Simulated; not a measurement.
**Formation energy of antiperovskite-structured La₃InN**

Computed with an electronic-structure code (plane waves, PAW, 420 eV cutoff): PBE with spin–orbit coupling, two-component spinors, Γ-centred 6×6×6 mesh, 0.05 eV Gaussian smearing. The datasets are the program's generated set soft_2.

The start was a prototype's sites filled with these elements; the Crystallography Open Database holds the compound in this structure.

The structure is cubic, space group Pm-3m (No. 221). Conventional cell: a = 5.141 Å, b = 5.141 Å, c = 5.141 Å, α = 90.00°, β = 90.00°, γ = 90.00°. La (site symmetry 4/mmm) is surrounded by 2 N at 2.57 Å. In (site symmetry m-3m) has 12 La at 3.64 Å as nearest neighbours. N (site symmetry m-3m) is surrounded by 6 La at 2.57 Å. (Neighbours are counted to 15 % beyond the shortest distance.)

The elements were computed in their standard states (gases as isolated molecules) with the same datasets, cutoff and functional. Absolute energies hang on the potentials; compare differences alone.

Energy of the relaxed cell (5 atoms, smearing extrapolated to zero): -24754.333 eV. Elements, in eV/atom: La -6255.409, In -5599.766, N -384.014.

Problem. What is the formation energy?

Solution. [-24754.333 − (3 × -6255.409 + 1 × -5599.766 + 1 × -384.014)] / 5 = -0.86 eV/atom, or -83 kJ per mole of atoms.

The value is for 0 K, without zero-point energy and without any correction for the binding of gas molecules. The functional's error in the binding of N₂ enters directly. A negative value shows stability against the elements alone, not against other compounds or structures.

With 51 valence electrons in the calculation's cell and no magnetic order, the Kramers pairs of bands, two electrons each, can't all be full or empty: band theory demands a metal. (Only strong correlation, outside this picture, could make a Mott insulator of it.)

Timing: the run behind this (5 atoms in its input, 2 SCF iterations) took 80 s of wall time on 4 threads of Intel Xeon Platinum 8259CL (Skylake/Cascade Lake), with a peak memory of 1.8 GiB. Launch command: `dft run input.yaml --threads 4 --pin off --max-ram 8192MiB --backend cpu --events-out ev --progress --plain --runs-dir out`. The host was shared with other jobs. The program was a development build.
